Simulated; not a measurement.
Structure: InGa3N4, ordered on the zincblende lattice (R3m) with 8 atoms a cell, at its r2SCAN minimum. It is trigonal, R3m (No. 160); a = 3.263 Å, c = 32.238 Å in the conventional setting, 12.39 Å³ an atom. Ga has 4 N at 1.92–1.99 Å; Ga has 4 N at 1.94–1.99 Å; Ga has 4 N at 1.94–1.98 Å; In has 4 N at 2.08–2.17 Å; N has 4 Ga at 1.94–1.99 Å; N has 3 Ga at 1.98 Å and 1 In at 2.17 Å; N has 1 Ga at 1.92 Å and 3 In at 2.08 Å.

```cif
data_structure
_symmetry_space_group_name_H-M 'P 1'
_symmetry_Int_Tables_number 1
_cell_length_a 10.9099
_cell_length_b 10.9099
_cell_length_c 10.9099
_cell_angle_alpha 17.203
_cell_angle_beta 17.203
_cell_angle_gamma 17.203
_cell_volume 99.11
loop_
_atom_site_label
_atom_site_type_symbol
_atom_site_fract_x
_atom_site_fract_y
_atom_site_fract_z
_atom_site_occupancy
Ga1 Ga 0.99668 0.99668 0.99668 1
Ga2 Ga 0.25030 0.25030 0.25030 1
Ga3 Ga 0.50384 0.50384 0.50384 1
In1 In 0.75047 0.75047 0.75047 1
N1 N 0.31057 0.31057 0.31057 1
N2 N 0.56415 0.56415 0.56415 1
N3 N 0.81782 0.81782 0.81782 1
N4 N 0.05616 0.05616 0.05616 1
```

The questions ask for values computed with a plane-wave code on this geometry. Note: simulated data, non-magnetic, for a generated structure that need not be the stable one.

Given (10×10×10 mesh): With PBE the gap is 0.61 eV and direct, at Γ.

(1) Estimate the gap with PBE+SOC on 10×10×10.

(2) What does r2SCAN give for the gap (10×10×10 mesh)?

(3) What does HSE06 give for the gap (6×6×6 mesh)?

## Answers

(1) With PBE+SOC the gap is 0.60 eV and direct, at Γ. The gap differs by -0.01 eV from PBE's.

(2) The r2SCAN gap is direct at Γ: 0.94 eV. The gap differs by +0.33 eV from PBE's.

(3) HSE06 gives a direct gap of 1.71 eV at Γ. The gap differs by +1.10 eV from PBE's.

Only the levels marked +SOC include spin-orbit coupling.

Cost: 6 timed runs behind this (inputs of 8 atoms) took 21 s to 6 min of wall time each (median 84 s), on 4 threads of Arm Neoverse V1. Among them: PBE band structure, 21 s; r2SCAN single point, 35 s; r2SCAN relaxation, 81 s; PBE relaxation, 88 s; HSE06 single point, 6 min. Launch command: `dft run input.yaml --threads 4 --pin off --max-ram 6451MiB --backend cpu --events-out ev --progress --plain --runs-dir out`. The times give a sense of scale, and aren't a controlled comparison. The hosts were shared, so the times are rough. The program was a development build.
